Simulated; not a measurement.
# ThSi2 in the AlB2-type structure

The computed numbers are results of PBE, scalar-relativistic (no spin polarisation) in a plane-wave PAW code at 420 eV, Γ-centred 10×10×8 mesh, 0.05 eV Gaussian smearing; PAW files: the program's generated set soft_2.

```yaml
crystal:
  lattice:
    - [4.12508, 0.00000, 0.00000]
    - [-2.06254, 3.57242, 0.00000]
    - [0.00000, 0.00000, 4.16494]
  atoms:
    - { symbol: Th, position: [0.00000, 0.00000, 0.00000] }
    - { symbol: Si, position: [0.33333, 0.66667, 0.50000] }
    - { symbol: Si, position: [0.66667, 0.33333, 0.50000] }
```

The start was a prototype's sites filled with these elements; the Crystallography Open Database holds the compound in this structure.

The run above is the reference. The same cell was run again with other input settings; several of them aren't fit for production, so the rows show the settings' effect and aren't properties of the material.

```tsv
keys changed	outcome	ΔE (meV/atom)	P (GPa)	gap on the mesh (eV)	cell moment (μB)	largest force component (eV/Å)	SCF iterations	rough core-seconds	new warnings
none (reference)	converged	0.0	0.0	metal	–	0.000	–	–	–
scf.initial_density.chi_scale: 0.1; hamiltonian.hubbard: {"sites": [{"species": "Th", "l": "f", "u_eff": 3.0}], "double_counting": "fll"}; scf.occupations.width: 0.05 → null; scf.occupations.method: "gaussian" → "tetrahedron"	converged	–	2.2	metal	–	0.000	7	7	band table not solved further; filled band counts differ across k points; tetrahedron derivatives may miss energy slope
scf.eigensolver.kind: "davidson"; basis.precision: "f64"	converged	0.0	0.0	metal	–	0.000	6	4	–
scf.initial_density.chi_scale: 0.3; scf.occupations.method: "gaussian" → "cold"; scf.occupations.width: 0.05 → 0.15	converged	0.1	0.0	metal	–	0.000	8	6	–
```

These changes also left energy (to 0.1 meV/atom), pressure, gap, moment and forces as in the reference: crystal.symmetry: {"detect": false}.

ΔE is the energy with the smearing extrapolated to zero. It is left out where the change alters the Hamiltonian or the spin treatment. The varied runs start from atomic densities (corrected by the program's trained start where that serves), with the default search for lower states unless a row changes it.

Q: What happens with these changes: kpoints.mp_grid.grid: [10, 10, 8] → [7, 7, 5]; accuracy: "medium"; crystal.symmetry: {"detect": false}?

A: outcome converged, ΔE (meV/atom) 0.2, P (GPa) 0.2, gap on the mesh (eV) metal, largest force component (eV/Å) 0.000, SCF iterations 6, rough core-seconds 9.

2 further runs (cut off, refused for memory, with changed atoms or starts, or in doubt) are left out.

Of the reference: Scalar-relativistic only: spin–orbit splittings of the heavy atoms' levels are missing.
